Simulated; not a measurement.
**MgH$_{4}$Br$_{2}$O$_{2}$, a known structure type with other elements, at an estimated volume**

```yaml
crystal:
  lattice:
    - [3.77343, 4.35545, 0.00000]
    - [3.77343, -4.35545, 0.00000]
    - [0.55336, 0.00000, -3.66760]
  atoms:
    - { symbol: Mg, position: [0.00000, 0.00000, 0.00000] }
    - { symbol: Br, position: [0.23723, 0.23723, 0.44120] }
    - { symbol: Br, position: [0.76277, 0.76277, 0.55880] }
    - { symbol: O, position: [0.23420, 0.76580, 0.00000] }
    - { symbol: O, position: [0.76580, 0.23420, 0.00000] }
    - { symbol: H, position: [0.40955, 0.80195, 0.97700] }
    - { symbol: H, position: [0.19805, 0.59045, 0.02300] }
    - { symbol: H, position: [0.59045, 0.19805, 0.02300] }
    - { symbol: H, position: [0.80195, 0.40955, 0.97700] }
```

Method: PBE, no spin polarisation; PAW, plane waves to 420 eV, 5×5×7 Γ-centred mesh, fermi-dirac occupations (width 0.1 eV), atoms fixed.

- Band edges: Within 0.7 eV of the edges, the states project mainly on Br p (89 %) below the gap and on H s (39 %), Mg s (19 %) and O s (14 %) above it.
- Charges: Bader charges in e: Mg +1.71, H +0.58, Br -0.79, O -1.23. In the mean Mg gives up most and O takes most.
- Electronic structure: The gap is 4.17 eV, indirect (the least direct gap found is 4.30 eV).
- Formation energy: -1.15 eV an atom against the elements' usual phases (free molecules for gases, crystals otherwise, with no correction for O₂ or N₂), so it is bound against them; other compounds may still compete. Relaxing would lower it.

Origin: a known structure type with other elements, at an estimated volume, so it need not be a known compound.

Timing: the run behind this (9 atoms in its input) needed 2 min of wall time on one thread (processor not recorded). The program was a development build.
